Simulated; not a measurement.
This is a relaxation of cell and atoms with a plane-wave code on Al2GaSb3 as one 6-atom ordering (P3m1) on the zincblende lattice; the level of theory is PBE. The starting cell was estimated from covalent radii.

```yaml
crystal:
  lattice:
    - [4.1963569611, 0.0, 0.0]
    - [-2.0981784806, 3.6341517317, 0.0]
    - [0.0, 0.0, 10.2789333333]
  atoms:
    - { symbol: Al, position: [0.0, 0.0, 0.0] }
    - { symbol: Al, position: [0.6666666667, 0.3333333333, 0.6666666667] }
    - { symbol: Ga, position: [0.3333333333, 0.6666666667, 0.3333333333] }
    - { symbol: Sb, position: [0.6666666667, 0.3333333333, 0.9166666667] }
    - { symbol: Sb, position: [0.3333333333, 0.6666666667, 0.5833333333] }
    - { symbol: Sb, position: [0.0, 0.0, 0.25] }
kpoints:
  mp_grid: { grid: [6, 6, 2] }
hamiltonian:
  xc: pbe
scf:
  occupations: { method: fermi_dirac, width: 0.02 }
relax:
  f_tol: 0.005
  cell: {}
```

The trajectory has 5 recorded frames, each with fractional positions and then forces in eV/Å along x, y and z. Some frames, the last among them, repeat a geometry solved again on a basis re-selected at its cell; pressure is positive in compression.

Step 1: energy 0.0 meV/atom from step 1, largest force component 0.058 eV/Å, pressure +9.35 GPa; a = 4.196 Å, b = 4.196 Å, c = 10.279 Å, α = 90.00°, β = 90.00°, γ = 120.00°
```
Al 0.0000 0.0000 0.0000     0.000   0.000   0.008
Al 0.6667 0.3333 0.6667     0.000   0.000  -0.058
Ga 0.3333 0.6667 0.3333     0.000   0.000   0.019
Sb 0.6667 0.3333 0.9167     0.000   0.000   0.026
Sb 0.3333 0.6667 0.5833     0.000   0.000  -0.038
Sb 0.0000 0.0000 0.2500     0.000   0.000   0.044
```

Task: Estimate where the relaxation ends.

Result:
Step 2: energy -100.5 meV/atom from step 1, largest force component 0.056 eV/Å, pressure -0.01 GPa; a = 4.401 Å, b = 4.401 Å, c = 10.757 Å, α = 90.00°, β = 90.00°, γ = 120.00°
```
Al 0.0000 0.0000 0.0004     0.000   0.000  -0.001
Al 0.6667 0.3333 0.6657     0.000   0.000   0.017
Ga 0.3333 0.6667 0.3333     0.000   0.000   0.008
Sb 0.6667 0.3333 0.9168     0.000   0.000  -0.006
Sb 0.3333 0.6667 0.5829     0.000   0.000   0.038
Sb 0.0000 0.0000 0.2509     0.000   0.000  -0.056
```

Step 3: energy -100.5 meV/atom from step 1, largest force component 0.026 eV/Å, pressure 0.00 GPa; a = 4.401 Å, b = 4.401 Å, c = 10.759 Å, α = 90.00°, β = 90.00°, γ = 120.00°
```
Al 0.0000 0.0000 0.9997     0.000   0.000   0.017
Al 0.6667 0.3333 0.6662     0.000   0.000   0.002
Ga 0.3333 0.6667 0.3337     0.000   0.000  -0.025
Sb 0.6667 0.3333 0.9168     0.000   0.000  -0.012
Sb 0.3333 0.6667 0.5836     0.000   0.000  -0.009
Sb 0.0000 0.0000 0.2499     0.000   0.000   0.026
```

Step 4: energy -100.5 meV/atom from step 1, largest force component 0.003 eV/Å, pressure 0.00 GPa; a = 4.401 Å, b = 4.401 Å, c = 10.755 Å, α = 90.00°, β = 90.00°, γ = 120.00°
```
Al 0.0000 0.0000 0.0000     0.000   0.000   0.003
Al 0.6667 0.3333 0.6661     0.000   0.000   0.002
Ga 0.3333 0.6667 0.3335     0.000   0.000  -0.002
Sb 0.6667 0.3333 0.9168     0.000   0.000  -0.003
Sb 0.3333 0.6667 0.5834     0.000   0.000   0.001
Sb 0.0000 0.0000 0.2503     0.000   0.000  -0.001
```

Step 5: energy -101.6 meV/atom from step 1, largest force component 0.003 eV/Å, pressure +0.03 GPa; a = 4.401 Å, b = 4.401 Å, c = 10.755 Å, α = 90.00°, β = 90.00°, γ = 120.00°
```
Al 0.0000 0.0000 0.0000     0.000   0.000   0.003
Al 0.6667 0.3333 0.6661     0.000   0.000   0.002
Ga 0.3333 0.6667 0.3335     0.000   0.000  -0.002
Sb 0.6667 0.3333 0.9168     0.000   0.000  -0.003
Sb 0.3333 0.6667 0.5834     0.000   0.000   0.001
Sb 0.0000 0.0000 0.2503     0.000   0.000  -0.001
```

The walk took 4 steps, besides SCFs solved again on a fresh basis, and changed the volume by +15.1 %. The last SCF, on a fresh basis, lies 102 meV an atom below the first. Final cell: the symmetry is P3m1 (No. 156, trigonal); conventional cell a = 4.401 Å, c = 10.755 Å, 30.07 Å³ an atom. Around Al lie 4 Sb at 2.69 Å; around Al lie 4 Sb at 2.69–2.70 Å; around Ga lie 4 Sb at 2.69 Å; around Sb lie 4 Al at 2.69–2.70 Å; around Sb lie 1 Ga at 2.69 Å and 3 Al at 2.69 Å; around Sb lie 1 Al at 2.69 Å and 3 Ga at 2.69 Å.

Run as `dft run input.yaml --threads 4 --pin off --max-ram 6451MiB --backend cpu --events-out ev --progress --plain --runs-dir out`. Wall time 3.8 s on 4 threads of AMD EPYC 9R45 96-Core Processor (Zen 5), on a shared host; peak host memory 0.58 GiB.

No spin polarisation. The prototype was imposed, so other structures may be more stable.
